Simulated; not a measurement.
Theory: DFT PBE, scalar-relativistic, plane waves, PAW. Cutoff 420 eV, Γ-centred 12×12×6 mesh (4-atom cell), Gaussian smearing of 0.10 eV, no spin polarisation.

Energies over the elements count from the elements' standard structures at the same level, with no fitted energy shifts.

Problem. Find a candidate trigonal metal with formula Ti3C, with a formation energy near −0.44 eV/atom and about 14 Å³ per atom, in a cell of 4 atoms.

Solution. Ti3C, space group P-3m1 (No. 164). Ti on a site of symmetry 3m is surrounded by 3 C at 2.11 Å and 12 Ti at 2.92–3.04 Å; Ti on a site of symmetry -3m is surrounded by 12 Ti at 2.99–3.04 Å and 2 C at 3.59 Å; C has 6 Ti at 2.11 Å, 6 C at 3.04 Å and 8 Ti at 3.59–3.70 Å.

Space group P-3m1 (No. 164). a = 3.044 Å, b = 3.044 Å, c = 7.179 Å, α = 90.00°, β = 90.00°, γ = 120.00°
| atom | site | symmetry | x | y | z |
| --- | --- | --- | --- | --- | --- |
| Ti | 2d | 3m. | 0.3333 | 0.6667 | 0.1627 |
| Ti | 1b | -3m. | 0.0000 | 0.0000 | 0.5000 |
| C | 1a | -3m. | 0.0000 | 0.0000 | 0.0000 |

* Volume per atom: 14.40 Å³
* Density: 4.49 g/cm³
* Energy over the elements: −0.44 eV/atom
* Gap on the 12×12×6 mesh of the 4-atom cell: 0 eV (a metal)

The cell was found from a proposed guess, not taken from experiment. The answer needn't be unique; the calculation gave this one.

The reference form of C is held partly by dispersion forces, which this level lacks. A later test with randomly moved atoms came back to the same energy, though modes that don't fit the test's cell weren't probed.

Wall-clock times with 4 atoms in the input, where recorded: PBE single point, 6.9 s; PBE cell relaxation (2 runs), 8 to 26 s each. They ran on one thread of Intel Xeon at 2.7 GHz. Launch command: `dft run input.yaml --threads 1 --pin off --max-ram 2560MiB --backend cpu --events-out ev --progress --plain --runs-dir out`. This isn't a like-for-like benchmark. The hosts were shared, so the times are rough. The program was a development build.
